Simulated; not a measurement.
Theory: DFT PBE, scalar-relativistic, plane waves, PAW. All cells share a 420 eV cutoff and Γ-centred k meshes spaced at most about 0.3 Å⁻¹ (about 0.25 or finer for metals, 2π included). No spin polarisation.

These are static total energies at zero pressure.

Compare these two cells of ScTa2N3, each relaxed at this level.

A.

```yaml
crystal:
  lattice:
    - [4.68356, 0.00000, 0.00000]
    - [-2.34178, 4.05609, 0.00000]
    - [0.00000, 0.00000, 4.62166]
  atoms:
    - { symbol: Sc, position: [0.00000, 0.00000, 0.00000] }
    - { symbol: Ta, position: [0.66667, 0.33333, 0.50000] }
    - { symbol: Ta, position: [0.00000, 0.00000, 0.50000] }
    - { symbol: N, position: [0.33333, 0.66667, 0.12592] }
    - { symbol: N, position: [0.33333, 0.66667, 0.87408] }
    - { symbol: N, position: [0.66667, 0.33333, 0.00000] }
```

B.

```yaml
crystal:
  lattice:
    - [2.83052, 1.63420, 2.93238]
    - [-2.83052, 1.63420, 2.93238]
    - [0.00000, -3.26840, 2.93238]
  atoms:
    - { symbol: Sc, position: [0.00000, 0.00000, 0.00000] }
    - { symbol: Ta, position: [0.69616, 0.69616, 0.69616] }
    - { symbol: Ta, position: [0.30384, 0.30384, 0.30384] }
    - { symbol: N, position: [0.00000, 0.50000, 0.00000] }
    - { symbol: N, position: [0.50000, 0.00000, 0.00000] }
    - { symbol: N, position: [0.00000, 0.00000, 0.50000] }
```

Question: Which is lower in energy, and by how much?

Answer: B is lower, by 1.47 eV/atom. A has space group P-6m2 (No. 187), 14.6 Å³/atom and no gap on its mesh; B has space group R-3m (No. 166), 13.6 Å³/atom and no gap. Counting N atoms around Sc and Ta (those within 1.25 times the shortest such distance or 1.15 times the sum of covalent radii, 1.27 where that leaves under three; a plus sign parts nearer from farther groups; the shortest distance is added where it exceeds 1.18 times the sum of covalent radii; a slash parts the counts of unlike sites), A has Sc 9, Ta 2/6+6+6 from 3.2 Å and B has Sc 6, Ta 3. A holds N–N pairs (shortest 1.16 Å); in B the shortest N–N distance is 2.83 Å. The denser one is the lower, and pressure would at first widen the difference. Both come from invented guesses. The lowest form computed isn't among them: it has Sc and Ta ordered on rock salt sites, space group P-3m1 (No. 164), 10.9 Å³/atom and lies 0.85 eV/atom below the best shown.

Spin–orbit coupling, which can matter for Ta, is left out. Cells relaxed within their symmetry can be saddle points. Some candidate types were left out of the draw beforehand, so a known form may be missing.
